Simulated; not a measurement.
# BN: what a guessed cell relaxes into, part 2 of 2

The task: take a trial cell of BN to zero force and stress.

DFT PBE, scalar-relativistic, plane waves, PAW. Earlier steps stand in the parts before.

## Step 4: Relaxation on the finer mesh

The end of the coarse run is made exact in the group found at a tolerance of 0.06 Å and reduced to its primitive cell.

Input file input.yaml:

```yaml
crystal:
  lattice:
    - [-3.0136326239, 3.0136326239, 1.9453060718]
    - [3.0136326239, -3.0136326239, 1.9453060718]
    - [3.0136326239, 3.0136326239, -1.9453060718]
  atoms:
    - { symbol: B, position: [0.2562824217, 0.125, 0.6312824217] }
    - { symbol: B, position: [0.4937175783, 0.625, 0.3687175783] }
    - { symbol: B, position: [0.875, 0.5062824217, 0.1312824217] }
    - { symbol: B, position: [0.375, 0.7437175783, 0.8687175783] }
    - { symbol: "N", position: [0.875, 0.7399016782, 0.3649016782] }
    - { symbol: "N", position: [0.375, 0.5100983218, 0.6350983218] }
    - { symbol: "N", position: [0.2600983218, 0.625, 0.1350983218] }
    - { symbol: "N", position: [0.4899016782, 0.125, 0.8649016782] }
basis:
  ecutwfc: 420
kpoints:
  mp_grid: { grid: [8, 8, 8] }
hamiltonian:
  xc: pbe
scf:
  occupations: { method: gaussian, width: 0.02 }
output:
  forces: true
  stress: true
  eigenvalues: true
relax:
  adjacent_minimum: "off"
  f_tol: 0.01
  max_steps: 80
  cell: { stress_tol: 0.05 }
```

The run is started by

```bash
$ dft run input.yaml --threads 1 --pin off --max-ram 2560MiB --backend cpu --events-out ev --progress --plain --runs-dir out
```

The log of the run:

```text
Warning: RAYON_NUM_THREADS=1 ignored (pool sized by the plan → 1); use --threads N
Engine: dft, aarch64-unknown-linux-gnu
Pseudopotentials: kind: paw
Pseudopotential: B, paw, valence charge 3, recommended cutoff 420 eV (normal), B.paw
Pseudopotential: N, paw, valence charge 5, recommended cutoff 420 eV (normal), N.paw
Functional definition: PBE
  parameter kappa = 0.804
  parameter beta = 0.06672455060314922
  exchange = pbe_x(kappa = kappa, mu = beta*pi^2/3)
  correlation = pbe_c(beta = beta)
Crystal: 8 atoms, lattice volume = 70.669 Å³
Basis set: ecut = 420 eV, 1375 PW (Γ), exchange–correlation on 64×64×64 points (8 copies of the dense FFT grid, shifted against one another)
Bands: 24, of which v1, the nominal top of the filled ones, is band 16 counted from 1 (15 counted from 0)
Symmetry: 8 space group operations
Space group: I-42d (ITA 122), of the structure as read, at distance tolerance 4.1e-5 Å
k-points: 59 of 512 (time reversal used)
Non-local potential: B, projectors of the file, l = 0: 2, l = 1: 2, l = 2: 1
Non-local potential: N, projectors of the file, l = 0: 2, l = 1: 2, l = 2: 1
PAW form: soft (Blöchl's): semilocal exchange-correlation on the pseudo side does not see the compensation charge
PAW one-centre angular grid: B, 110 points (default); XC on 64 Gauss nodes
PAW one-centre angular grid: N, 110 points (default); XC on 64 Gauss nodes
Initial density: superposition of atomic densities (neutral atoms: chi_scale 0, normalization atom), corrected by the library's trained network
Initial wavefunctions: pseudopotential atomic-orbital guess
Functional: x = pbe(κ = 0.804, μ = 0.2195149727645171), c = pbe(β = 0.06672455060314922)
SCF iter   1: F=—  HF=-2166.947710 eV  |F-HF|=—  |Δ(HF+E_count)|=         —  Δρ=5.81e-3  dr2=1.62e-2  ethr=1.77e-3  ⟨swp⟩=6.5  Hψ=7399  notcnv=0  defer=1
preconditioner: auto → none  [insulator: Δε(μ)=4.005 eV  Ē_g=14.954 eV  σ=0.020 eV  W_gap=1.00  n_scr=16 (ndim 8)  ℏωp=25.0 eV  f_vac=0.016  D(μ)=0.00/eV (n_scr^D=0)  ε∞_Penn≈3.8]
SCF iter   2: F=—  HF=-2166.949190 eV  |F-HF|=—  |Δ(HF+E_count)|=   1.48e-3  Δρ=2.66e-3  dr2=2.26e-3  ethr=5.05e-5  ⟨swp⟩=2.7  Hψ=3016  notcnv=0  defer=201
SCF iter   3: F=—  HF=-2166.950677 eV  |F-HF|=—  |Δ(HF+E_count)|=   1.49e-3  Δρ=9.36e-4  dr2=3.64e-4  ethr=7.07e-6  ⟨swp⟩=2.5  Hψ=2284  notcnv=0  defer=201
SCF iter   4: F=—  HF=-2166.950732 eV  |F-HF|=—  |Δ(HF+E_count)|=   5.57e-5  Δρ=2.75e-4  dr2=3.62e-5  ethr=1.14e-6  ⟨swp⟩=2.0  Hψ=2117  notcnv=0  defer=201
SCF iter   5: F=—  HF=-2166.950715 eV  |F-HF|=—  |Δ(HF+E_count)|=   1.73e-5  Δρ=4.05e-5  dr2=6.08e-7  ethr=1.13e-7  ⟨swp⟩=2.4  Hψ=2265  notcnv=0  defer=201
SCF iter   6: F=-2166.950716 eV  HF=-2166.950716 eV  |F-HF|=2.28e-8  |Δ(HF+E_count)|=   8.00e-7  Δρ=5.83e-6  dr2=9.82e-9  ethr=3.13e-10  ⟨swp⟩=10.0  Hψ=7206  notcnv=0
SCF 1 converged in 6 iterations: F = -2166.950716 eV  dr2 = 9.82e-9
relax step   1: F+E_penalty+E_count = -2166.95071569 eV  Δ(F+E_penalty+E_count) = +0.000e0 eV  max|allowed force component| = 2.741e-2 eV/Å  Δτ_max = 0.0000 Å  P = -0.157 GPa  Ω = 70.669 Å³  (6 SCF iters, dr2 threshold 1.00e-7 eV, accepted)
Crystal: 8 atoms, lattice volume = 70.628 Å³
Initial density: handed on by an earlier stage of this run
Initial wavefunctions: those handed on with the density
iter 1 solved again at ethr=5.76e-8 eV; its pass at ethr=3.10e-3 eV (dr2=1.84e-5 eV) is discarded
SCF iter   1: F=—  HF=-2166.950997 eV  |F-HF|=—  |Δ(HF+E_count)|=         —  Δρ=1.88e-4  dr2=1.71e-5  ethr=5.76e-8  ⟨swp⟩=3.5  Hψ=8860  notcnv=0
preconditioner: auto → none  [insulator: Δε(μ)=4.020 eV  Ē_g=14.955 eV  σ=0.020 eV  W_gap=1.00  n_scr=16 (ndim 8)  ℏωp=25.0 eV  f_vac=0.007  D(μ)=0.00/eV (n_scr^D=0)  ε∞_Penn≈3.8]
SCF iter   2: F=—  HF=-2166.950970 eV  |F-HF|=—  |Δ(HF+E_count)|=   2.65e-5  Δρ=7.75e-5  dr2=2.05e-6  ethr=5.36e-8  ⟨swp⟩=2.1  Hψ=2292  notcnv=0
iter 3 did not close the SCF: its close was put off for the readings that it lacked (scf_convergence_deferred on its scf_iter line)
SCF iter   3: F=-2166.950971 eV  HF=-2166.950971 eV  |F-HF|=3.81e-8  |Δ(HF+E_count)|=   2.21e-7  Δρ=1.64e-5  dr2=6.90e-8  ethr=6.40e-9  ⟨swp⟩=2.1  Hψ=2360  notcnv=0
iter 4 did not close the SCF: its close was put off for the readings that it lacked (scf_convergence_deferred on its scf_iter line)
SCF iter   4: F=-2166.950971 eV  HF=-2166.950971 eV  |F-HF|=8.59e-10  |Δ(HF+E_count)|=   4.37e-8  Δρ=2.05e-6  dr2=1.07e-9  ethr=2.16e-10  ⟨swp⟩=2.3  Hψ=2362  notcnv=0
iter 5 did not close the SCF: its close was put off for the readings that it lacked (scf_convergence_deferred on its scf_iter line)
SCF iter   5: F=-2166.950971 eV  HF=-2166.950971 eV  |F-HF|=0.00e0  |Δ(HF+E_count)|=   1.02e-9  Δρ=2.89e-7  dr2=3.87e-11  ethr=3.33e-12  ⟨swp⟩=2.0  Hψ=2112  notcnv=0
SCF iter   6: F=-2166.950971 eV  HF=-2166.950971 eV  |F-HF|=1.82e-12  |Δ(HF+E_count)|=  9.09e-12  Δρ=5.84e-8  dr2=1.02e-12  ethr=1.00e-12  ⟨swp⟩=1.0  Hψ=3068  notcnv=0
SCF 2 converged in 6 iterations: F = -2166.950971 eV  dr2 = 1.02e-12
relax step   2: F+E_penalty+E_count = -2166.95097062 eV  Δ(F+E_penalty+E_count) = -2.549e-4 eV  max|allowed force component| = 1.430e-2 eV/Å  Δτ_max = 0.0007 Å  P = -0.052 GPa  Ω = 70.628 Å³  energy of the carried Pulay correction = +1.587e-4 eV  (6 SCF iters, dr2 threshold 1.02e-7 eV, accepted)
Crystal: 8 atoms, lattice volume = 70.591 Å³
iter 1 solved again at ethr=9.82e-8 eV; its pass at ethr=3.10e-3 eV (dr2=3.14e-5 eV) is discarded
SCF iter   1: F=—  HF=-2166.951202 eV  |F-HF|=—  |Δ(HF+E_count)|=         —  Δρ=2.43e-4  dr2=3.09e-5  ethr=9.82e-8  ⟨swp⟩=3.2  Hψ=8784  notcnv=0
preconditioner: auto → none  [insulator: Δε(μ)=4.021 eV  Ē_g=14.958 eV  σ=0.020 eV  W_gap=1.00  n_scr=16 (ndim 8)  ℏωp=25.0 eV  f_vac=0.006  D(μ)=0.00/eV (n_scr^D=0)  ε∞_Penn≈3.8]
SCF iter   2: F=—  HF=-2166.951171 eV  |F-HF|=—  |Δ(HF+E_count)|=   3.11e-5  Δρ=1.01e-4  dr2=3.48e-6  ethr=9.65e-8  ⟨swp⟩=2.1  Hψ=2262  notcnv=0
SCF iter   3: F=—  HF=-2166.951172 eV  |F-HF|=—  |Δ(HF+E_count)|=   9.78e-7  Δρ=2.47e-5  dr2=1.48e-7  ethr=1.09e-8  ⟨swp⟩=2.0  Hψ=2360  notcnv=0
iter 4 did not close the SCF: its close was put off for the readings that it lacked (scf_convergence_deferred on its scf_iter line)
SCF iter   4: F=-2166.951172 eV  HF=-2166.951172 eV  |F-HF|=5.62e-10  |Δ(HF+E_count)|=   1.08e-7  Δρ=1.89e-6  dr2=9.81e-10  ethr=4.61e-10  ⟨swp⟩=2.0  Hψ=2360  notcnv=0
iter 5 did not close the SCF: its close was put off for the readings that it lacked (scf_convergence_deferred on its scf_iter line)
SCF iter   5: F=-2166.951172 eV  HF=-2166.951172 eV  |F-HF|=3.68e-11  |Δ(HF+E_count)|=  7.55e-10  Δρ=3.88e-7  dr2=7.09e-11  ethr=3.07e-12  ⟨swp⟩=2.0  Hψ=2262  notcnv=0
SCF iter   6: F=-2166.951172 eV  HF=-2166.951172 eV  |F-HF|=9.09e-13  |Δ(HF+E_count)|=  3.64e-12  Δρ=5.62e-8  dr2=9.24e-13  ethr=1.00e-12  ⟨swp⟩=1.9  Hψ=3740  notcnv=0
SCF 3 converged in 6 iterations: F = -2166.951172 eV  dr2 = 9.24e-13
relax step   3: F+E_penalty+E_count = -2166.95117218 eV  Δ(F+E_penalty+E_count) = -2.016e-4 eV  max|allowed force component| = 3.900e-3 eV/Å  Δτ_max = 0.0005 Å  P = +0.028 GPa  Ω = 70.591 Å³  energy of the carried Pulay correction = +3.062e-4 eV  (6 SCF iters, dr2 threshold 1.44e-8 eV, accepted)
Initial wavefunctions: pseudopotential atomic-orbital guess (no wavefunctions were taken with the density)
iter 1 solved again at ethr=3.66e-8 eV; its pass at ethr=3.10e-3 eV (dr2=1.17e-5 eV) is discarded
SCF iter   1: F=—  HF=-2166.950848 eV  |F-HF|=—  |Δ(HF+E_count)|=         —  Δρ=1.50e-5  dr2=1.69e-8  ethr=3.66e-8  ⟨swp⟩=3.2  Hψ=11922  notcnv=0
preconditioner: auto → none  [insulator: Δε(μ)=4.021 eV  Ē_g=14.957 eV  σ=0.020 eV  W_gap=1.00  n_scr=16 (ndim 8)  ℏωp=25.0 eV  f_vac=0.006  D(μ)=0.00/eV (n_scr^D=0)  ε∞_Penn≈3.8]
SCF iter   2: F=—  HF=-2166.950824 eV  |F-HF|=—  |Δ(HF+E_count)|=   2.44e-5  Δρ=7.47e-6  dr2=3.80e-9  ethr=5.28e-11  ⟨swp⟩=2.0  Hψ=2360  notcnv=0
SCF iter   3: F=—  HF=-2166.950824 eV  |F-HF|=—  |Δ(HF+E_count)|=   2.74e-8  Δρ=6.60e-7  dr2=8.47e-11  ethr=1.19e-11  ⟨swp⟩=2.0  Hψ=2360  notcnv=0
iter 4 did not close the SCF: its close was put off for the readings that it lacked (scf_convergence_deferred on its scf_iter line)
SCF iter   4: F=-2166.950824 eV  HF=-2166.950824 eV  |F-HF|=4.55e-12  |Δ(HF+E_count)|=  1.68e-10  Δρ=1.10e-7  dr2=1.66e-12  ethr=1.00e-12  ⟨swp⟩=2.0  Hψ=2267  notcnv=0
iter 5 did not close the SCF: its close was put off for the readings that it lacked (scf_convergence_deferred on its scf_iter line)
SCF iter   5: F=-2166.950824 eV  HF=-2166.950824 eV  |F-HF|=4.55e-13  |Δ(HF+E_count)|=  5.00e-12  Δρ=1.66e-8  dr2=5.42e-14  ethr=1.00e-12  ⟨swp⟩=1.0  Hψ=1416  notcnv=0
iter 6 did not close the SCF: its close was put off for the readings that it lacked (scf_convergence_deferred on its scf_iter line)
SCF iter   6: F=-2166.950824 eV  HF=-2166.950824 eV  |F-HF|=9.09e-13  |Δ(HF+E_count)|=  9.09e-13  Δρ=1.55e-9  dr2=5.10e-16  ethr=1.00e-12  ⟨swp⟩=1.0  Hψ=1416  notcnv=0
iter 7 did not close the SCF: its close was put off for the readings that it lacked (scf_convergence_deferred on its scf_iter line)
SCF iter   7: F=-2166.950824 eV  HF=-2166.950824 eV  |F-HF|=9.09e-13  |Δ(HF+E_count)|=  1.36e-12  Δρ=4.65e-10  dr2=8.54e-17  ethr=1.00e-12  ⟨swp⟩=1.0  Hψ=1416  notcnv=0
SCF iter   8: F=-2166.950824 eV  HF=-2166.950824 eV  |F-HF|=4.55e-13  |Δ(HF+E_count)|=  4.55e-13  Δρ=1.44e-10  dr2=8.96e-18  ethr=1.00e-12  ⟨swp⟩=1.0  Hψ=3068  notcnv=0
SCF 4 converged in 8 iterations: F = -2166.950824 eV  dr2 = 8.96e-18
relax step   4: F+E_penalty+E_count = -2166.95082381 eV  Δ(F+E_penalty+E_count) = +3.484e-4 eV  max|allowed force component| = 3.851e-3 eV/Å  Δτ_max = 0.0000 Å  P = +0.020 GPa  Ω = 70.591 Å³  stress off target by 3.11e-2 GPa  SCF on the basis re-selected at this cell (its energy is not comparable with the rows above)  (8 SCF iters)
basis re-selected at this cell: Δ(F+E_penalty+E_count) = +3.484e-4 eV, ΔP = -0.008 GPa vs the last step (what re-selecting the basis moved, of the pressure what is left beyond the Pulay correction that the steps carried, after the strain that the cell walked since its last selection, with what the two solves' SCF thresholds leave and, on support functions, any second-order correction that the steps lacked; it is no measure of the basis error at this ecutwfc). This SCF's stress stands 3.11e-2 GPa from its target on what of the cell is left free (relax.cell.stress_tol is 5.00e-2 GPa) and its largest allowed force component is 3.85e-3 eV/Å (relax.f_tol is 1.00e-2 eV/Å): within both
SCF converged after 8 iterations
Free energy (F): -2166.950824 eV
Harris-Foulkes:  -2166.950824 eV  (|F-HF|=4.55e-13)
Internal energy: -2166.950824 eV  (E = F + TS)
E sigma→0 (E₀):  -2166.950824 eV
Fermi energy:    6.999657 eV
--- Per-component energies (eV) ---
  E_band       = -60.345343
  E_kinetic    = 728.337868
  E_local      = -1277.430082  (includes V_loc(G=0)·N_el)
  E_nonlocal   = 230.707297
  E_hartree    = 402.233468
  E_xc         = -367.367580
  E_vxc        = -455.759826  (∫ρ·V_xc dr)
  E_paw        = -826.597738  (= ΣΔE_a)
  E_vpaw       = -90.667936  (= ΣTr[D̂ρ^β])
  E_aug_tail   = 0.000398  (compensation charges beyond the density's cutoff)
  E_ewald      = -1056.834455
  E_smearing   = -0.000000  (= −TS)
  E_closure    = 0.000000  (closes the sum)
  Σ components = -2166.950824   (vs F -2166.950824, Δ=0.00e0)
--- Forces (eV/Å), atoms counted from 1 ---
  atom   1  B      0.00000000    -0.00282684    -0.00000000
  atom   2  B      0.00000000     0.00282684    -0.00000000
  atom   3  B     -0.00282684     0.00000000    -0.00000000
  atom   4  B      0.00282684    -0.00000000     0.00000000
  atom   5  N     -0.00385126     0.00000000     0.00000000
  atom   6  N      0.00385126    -0.00000000    -0.00000000
  atom   7  N     -0.00000000     0.00385126    -0.00000000
  atom   8  N     -0.00000000    -0.00385126     0.00000000
  max |Σ_I F_I| component: 7.20e-17 eV/Å
--- Stress (GPa, compression-positive) ---
        0.031067       0.000000       0.000000
        0.000000       0.031067       0.000000
        0.000000       0.000000      -0.002863
  P = ⅓ Tr σ = 0.0198 GPa (0.198 kbar)
--- Band table (eV; the first three rows and the last of 59) ---
  k-point 0: bands = ["-12.5085", "-9.6394", "-9.2993", "-9.2993", "-2.3221", "-2.3047", "-2.2496", "-2.2496", "-0.6718", "1.0495", "1.0495", "2.7054", "3.5587", "3.6710", "3.6710", "4.9583", "9.3783", "9.3783", "10.8744", "10.9398", "13.9309", "15.3621", "16.5522", "16.5522"]
  k-point 1: bands = ["-12.4404", "-9.9380", "-9.2769", "-9.1384", "-2.6710", "-2.3380", "-2.1310", "-1.7769", "-0.6082", "0.8901", "0.9794", "2.8171", "3.3443", "3.6493", "3.7516", "4.9784", "9.2942", "9.4394", "10.8722", "11.1138", "14.1104", "15.1091", "16.4674", "16.6280"]
  k-point 2: bands = ["-12.2392", "-10.4405", "-9.2145", "-9.0091", "-2.9114", "-2.5445", "-1.6524", "-1.1959", "-0.4664", "0.5303", "0.8237", "2.5021", "3.4858", "3.6077", "3.7802", "4.9711", "9.1183", "9.5008", "10.8810", "11.7626", "14.3883", "14.4692", "16.5034", "16.8114"]
  k-point 58: bands = ["-11.0323", "-11.0323", "-9.8415", "-9.8415", "-1.3972", "-1.3972", "-1.2135", "-1.2135", "-0.4244", "-0.4244", "0.5645", "0.5645", "3.6639", "3.6639", "4.8294", "4.8294", "9.1871", "9.1871", "13.0874", "13.0874", "14.1693", "14.1693", "14.9796", "14.9796"]
--- Relaxed structure (3 steps of the walk, 3 accepted, 1 SCFs on fresh bases) ---
  F+E_penalty+E_count = -2166.95082381 eV   max|allowed force component| = 3.851e-3 eV/Å   (the final SCF, on the basis selected at the relaxed cell)
  cell:  # Å, volume = 70.5908 Å³
    - [-3.0153469906997064, 3.0153469906997064, 1.9409463098876971]
    - [3.0153469906997064, -3.0153469906997064, 1.9409463098876971]
    - [3.0153469906997064, 3.0153469906997064, -1.9409463098876971]
  atoms:
    - { symbol: B, position: [0.25648517777494984, 0.12499999999999994, 0.6314851777749498] }
    - { symbol: B, position: [0.49351482222505005, 0.6249999999999998, 0.3685148222250501] }
    - { symbol: B, position: [0.8749999999999998, 0.5064851777749497, 0.1314851777749499] }
    - { symbol: B, position: [0.375, 0.74351482222505, 0.86851482222505] }
    - { symbol: N, position: [0.8749999999999998, 0.7398331398163561, 0.3648331398163563] }
    - { symbol: N, position: [0.37499999999999994, 0.5101668601836438, 0.6351668601836438] }
    - { symbol: N, position: [0.2601668601836437, 0.6249999999999999, 0.1351668601836437] }
    - { symbol: N, position: [0.48983313981635623, 0.12499999999999999, 0.8648331398163562] }
```

It took 48 s on 1 thread of Arm Neoverse V1, shared host; peak memory 0.35 GiB.

Relaxation path:

```
step  energy from step 1 (eV/cell)  largest force component (eV/Å)  pressure (GPa)  volume (Å³)
   1                        0.0000                          0.0274           -0.16        70.67
   2                       -0.0003                          0.0143           -0.05        70.63
   3                       -0.0005                          0.0039            0.03        70.59
   4                       -0.0001                          0.0039            0.02        70.59
```

Step 1 is the start. Step 4 repeats the geometry before it on a plane-wave basis chosen anew for that cell, so its energy need not be comparable with the rows above.

Lengths and angles in the start's conventional setting:

|  | before | after | change |
| --- | --- | --- | --- |
| a (Å) | 6.027 | 6.031 | +0.1 % |
| b (Å) | 6.027 | 6.031 | +0.1 % |
| c (Å) | 3.891 | 3.882 | -0.2 % |
| volume (Å³/atom) | 8.83 | 8.82 | -0.1 % |
| shortest distance (Å) | 1.408 | 1.407 | -0.1 % |
| space group (0.01 Å) | I-42d | I-42d | same |

Forces and stress were held to the start's 8 operations: a distortion of lower symmetry was not tested.

## Step 5: What came out

The summary covers parts 1 to 2. Changes of volume or cell count from the first structure of part 1.

| quantity | value |
| --- | --- |
| symmetry at the end (tolerance 0.02 Å) | space group I-42d (No. 122) |
| conventional cell | a = 6.031 Å, b = 6.031 Å, c = 3.882 Å, α = 90.00°, β = 90.00°, γ = 90.00° |
| volume | 8.82 Å³/atom |
| energy over the elements (uncorrected; H, N, O, F and Cl as molecules) | -0.91 eV/atom |
| gap on the mesh | 4.02 eV |

What this shows: The space group I-42d (No. 122) is kept, and the volume per atom grows by 8.8 % from the first guess. A negative formation energy is needed for stability but isn't enough; other structures and compounds were not set against it here. No finished test with a distortion of lower symmetry is shown, so the end may be a saddle point.
